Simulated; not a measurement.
**Relaxing AlSe2**

Computed with an electronic-structure code, DFT PBE, scalar-relativistic, plane waves, PAW. Cutoff 420 eV, Γ-centred k mesh, Gaussian smearing, no spin polarisation in the final step.

AlSe2 was placed on the Cu2Sb structure type (P4/nmm, No. 129), with Al in place of Sb, Se in place of Cu, at a guessed volume.

```
CELL_PARAMETERS angstrom
4.33720 0.00000 0.00000
0.00000 4.33720 0.00000
0.00000 0.00000 6.61771
ATOMIC_POSITIONS crystal
Al 0.00000 0.50000 0.70000
Al 0.50000 0.00000 0.30000
Se 0.00000 0.00000 0.00000
Se 0.50000 0.50000 0.00000
Se 0.00000 0.50000 0.27000
Se 0.50000 0.00000 0.73000
```

Cell and atoms relax at zero pressure; the relaxation can't lower the symmetry of the start. After a coarse first stage the cell is made exact in the group found at 0.06 Å.

Energies over the elements count from the elements' standard structures at the same level, with no empirical corrections.

Which crystal results?

It keeps P4/nmm (No. 129), but not the shape of the type it started on. Conventional cell: a = 4.657 Å, c = 6.673 Å. Al has 1 Se at 2.37 Å and 4 Se at 2.54 Å; around Se on Wyckoff site a (2 atoms of the primitive cell) lie 4 Al at 2.54 Å; around Se on Wyckoff site c (2 atoms of the primitive cell) lie 1 Al at 2.37 Å.

```cif
data_structure
_symmetry_space_group_name_H-M 'P4/nmm:1'
_symmetry_Int_Tables_number 129
_cell_length_a 4.6574
_cell_length_b 4.6574
_cell_length_c 6.6730
_cell_angle_alpha 90.000
_cell_angle_beta 90.000
_cell_angle_gamma 90.000
_cell_volume 144.75
loop_
_atom_site_label
_atom_site_type_symbol
_atom_site_symmetry_multiplicity
_atom_site_Wyckoff_symbol
_atom_site_fract_x
_atom_site_fract_y
_atom_site_fract_z
_atom_site_occupancy
Al1 Al 2 c 0.00000 0.50000 0.84681 1
Se1 Se 2 a 0.00000 0.00000 0.00000 1
Se2 Se 2 c 0.00000 0.50000 0.49165 1
```

What are its volume, energy, density and gap?

The volume per atom is 24.12 Å³ and the density is 4.24 g/cm³. The energy over the elements is -0.44 eV/atom and the gap on the 8×8×6 mesh is 0 eV (a metal).

The final run used a 8×8×6 mesh on its 6-atom cell and 0.10 eV smearing. The k mesh leaves about 4 meV/atom of noise in metals. A later test with randomly moved atoms lowered the energy by 37 meV/atom on a coarse mesh, so it isn't stable against such moves and is likely a saddle point held by symmetry.

Cost: 6 runs of about 7.3 core-minutes in all, on Intel Xeon 6975P-C (Granite Rapids) (shared hosts).